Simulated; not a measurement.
## RbGeBr3 single point

The input, for the program (plane waves, PAW):

```yaml
crystal:
  lattice:
    - [8.242298, 0.0, 0.0]
    - [0.0, 7.161967, 0.0]
    - [-1.683697, 0.0, 5.742915]
  atoms:
    - { symbol: Ge, position: [0.1205, 0.25, 0.0738] }
    - { symbol: Ge, position: [0.8795, 0.75, 0.9262] }
    - { symbol: Br, position: [0.1256, 0.25, 0.6761] }
    - { symbol: Br, position: [0.8744, 0.75, 0.3239] }
    - { symbol: Br, position: [0.3233, 0.0062, 0.1878] }
    - { symbol: Br, position: [0.6767, 0.5062, 0.8122] }
    - { symbol: Br, position: [0.6767, 0.9938, 0.8122] }
    - { symbol: Br, position: [0.3233, 0.4938, 0.1878] }
    - { symbol: Rb, position: [0.7057, 0.25, 0.3257] }
    - { symbol: Rb, position: [0.2943, 0.75, 0.6743] }
  symmetry: { tolerance: 0.0003 }
kpoints:
  mp_grid: { grid: [4, 4, 5], shift: [0, 0, 0] }
  band_path:
    path:
      - [0.0, 0.0, 0.0]
      - [0.0, -0.5, 0.0]
      - [-0.5, -0.5, 0.0]
      - [-0.5, 0.0, 0.0]
      - [0.0, 0.0, 0.0]
      - [-0.5, 0.0, 0.5]
      - [-0.5, -0.5, 0.5]
      - [0.0, -0.5, 0.0]
      - [0.0, -0.5, 0.5]
    npoints: 6
magnetization:
  spin_polarized: false
scf:
  occupations: { method: fermi_dirac, width: 0.0314 }
  lower_state_search: "off"
  max_iter: 200
hamiltonian:
  pseudopotentials: { kind: paw }
  xc: r2scan
basis:
  ecutwfc: 500
  fft_grid_basis: typed
output:
  forces: true
  stress: true
  eigenvalues: true
  bader: true
  populations: true
  elf: true
  write_potential: true
  volumetric_format: npy
  dos:
    e_range: [-12, 8]
    de: 0.05
    projected: { site_lists: { Br: [Br], Ge: [Ge], Rb: [Rb] } }
checkpoint:
  read: saved_state
```

The saved state is an earlier solution for the same cell, perhaps on another mesh. 

Excerpt of what it printed:

```
SCF iter   1: F=-31930.5918 eV  Δρ=4.82e-4  dr2=3.30e-4  dr2_τ=1.84e-4
SCF iter   2: F=-31930.5920 eV  Δρ=2.52e-4  dr2=8.59e-5  dr2_τ=5.44e-5
SCF iter   3: F=-31930.5921 eV  Δρ=3.41e-5  dr2=4.22e-6  dr2_τ=3.90e-7
SCF iter   4: F=-31930.5922 eV  Δρ=1.38e-5  dr2=6.39e-7  dr2_τ=5.05e-8
SCF iter   5: F=-31930.5922 eV  Δρ=5.38e-6  dr2=7.37e-8  dr2_τ=2.22e-8
Free energy (F): -31930.5922 eV
Harris-Foulkes:  -31930.5922 eV  (|F-HF|=1.08e-7)
Internal energy: -31930.5922 eV  (E = F + TS)
E sigma→0 (E₀):  -31930.5922 eV
Fermi energy:    4.4096 eV
--- Per-component energies (eV) ---
  E_band       = -763.8523
  E_kinetic    = 1415.0519
  E_local      = -8822.7854  (includes V_loc(G=0)·N_el)
  E_nonlocal   = 1598.2250
  E_hartree    = 3444.1075
  E_xc         = -1894.5662
  E_vxc        = -1128.2887  (∫ρ·V_xc dr)
  E_paw        = -22950.4717  (= ΣΔE_a)
  E_vpaw       = -773.6165  (= ΣTr[D̂ρ^β])
  E_aug_tail   = 0.0000  (compensation charges beyond the density's cutoff)
  E_vtau       = 59.3536  (kinetic-family band-sum trace: ∫τ·v_τ [+ j·A + Jᵃ·Aᵃ] dr)
  E_ewald      = -4716.7388
  E_core_change = -3.4145  (= ΣΔE_core)
  E_smearing   =  0.0000  (= −TS)
--- Forces (eV/Å), atoms counted from 1 ---
  atom   1  Ge    -1.2608     0.0000     0.2775
  atom   2  Ge     1.2608     0.0000    -0.2775
  atom   3  Br     0.1909     0.0000    -0.9186
  atom   4  Br    -0.1909     0.0000     0.9186
  atom   5  Br     0.5236    -0.7858     0.3346
  atom   6  Br    -0.5236    -0.7858    -0.3346
  atom   7  Br    -0.5236     0.7858    -0.3346
  atom   8  Br     0.5236     0.7858     0.3346
  atom   9  Rb     0.1109     0.0000    -0.0202
  atom  10  Rb    -0.1109     0.0000     0.0202
--- Stress (GPa, compression-positive) ---
        1.9189       0.0000       0.3607
        0.0000       3.3174       0.0000
        0.3607       0.0000       3.1800
  P = ⅓ Tr σ = 2.8054 GPa (28.054 kbar)
--- Löwdin populations: 10 sites ---
  site symbol       q [e]
     0     Ge     13.7510
     1     Ge     13.7510
     2     Br      7.2696
     3     Br      7.2696
     4     Br      7.2628
     5     Br      7.2628
     6     Br      7.2628
     7     Br      7.2628
     8     Rb      8.2984
     9     Rb      8.2984
  spilling = 0.0035 (of n_electrons = 88.0000)
```

Absolute energies hang on the potentials; compare differences alone.

Origin: a known structure type with other elements, at an estimated volume, so it need not be a known compound.

The run behind this (10 atoms in its input) took 4.5 min on one thread (processor not recorded). The program was a development build.
